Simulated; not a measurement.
The system is TaTe.

```
CELL_PARAMETERS angstrom
3.61695 0.00000 0.00000
0.00000 3.61695 0.00000
0.00000 0.00000 3.61695
ATOMIC_POSITIONS crystal
Ta 0.00000 0.00000 0.00000
Te 0.50000 0.50000 0.50000
```

The cell was built by a generator and needn't be a form met in nature.

* Program: an electronic-structure code
* Task: relaxation of cell and atoms
* Functional: PBEsol
* Dispersion: D4
* Potentials or basis: built-in PAW
* Cutoff: 420 eV (not typed: the program's choice for these potentials)
* k mesh: 7 × 7 × 7
* Occupations: fermi-dirac, width 0.05 eV
* Spin: no spin polarisation

At the start: volume 23.66 Å³/atom.

Problem. How do energy, volume and symmetry change on relaxing?

Solution. It ends after 6 steps and the volume is 18.97 Å³/atom (-19.8 %); space group Pm-3m (No. 221, to 0.05 Å).

Step by step:
```tsv
step	energy change (eV)	largest force (eV/Å)	volume (Å³)
1	0.0000	0.0000	47.32
2	-0.7060	0.0000	40.73
3	-0.7691	0.0000	36.49
4	-0.8001	0.0000	38.01
5	-0.8002	0.0000	37.95
6	-0.7987	0.0000	37.95
```

Final structure:
```xyz
2
Lattice="3.3604 0.0000 0.0000 0.0000 3.3604 0.0000 0.0000 0.0000 3.3604" Properties=species:S:1:pos:R:3 pbc="T T T"
Ta    0.0000    0.0000    0.0000
Te    1.6802    1.6802    1.6802
```

Caveat: the volume moved by over 15 %; the plane-wave basis is chosen anew once the cell has moved, so the energies of steps on either side of that aren't comparable; pairwise dispersion overbinds metals, which lowers pressure and volume; the PAW data sets come from PBE, with cores solved anew for the run's functional, which leaves a small shift of forces and pressure.

Timing: the PBEsol+D4 cell relaxation behind this (2 atoms in its input) took 7.2 s (wall time) on 2 threads of Intel Xeon at 2.7 GHz, with a peak memory of 0.36 GiB. Command: `dft run input.yaml --threads 2 --pin off --max-ram 5632MiB --backend cpu --events-out ev --progress --plain --runs-dir out`. The host was shared, so the time is rough. The program was a development build.
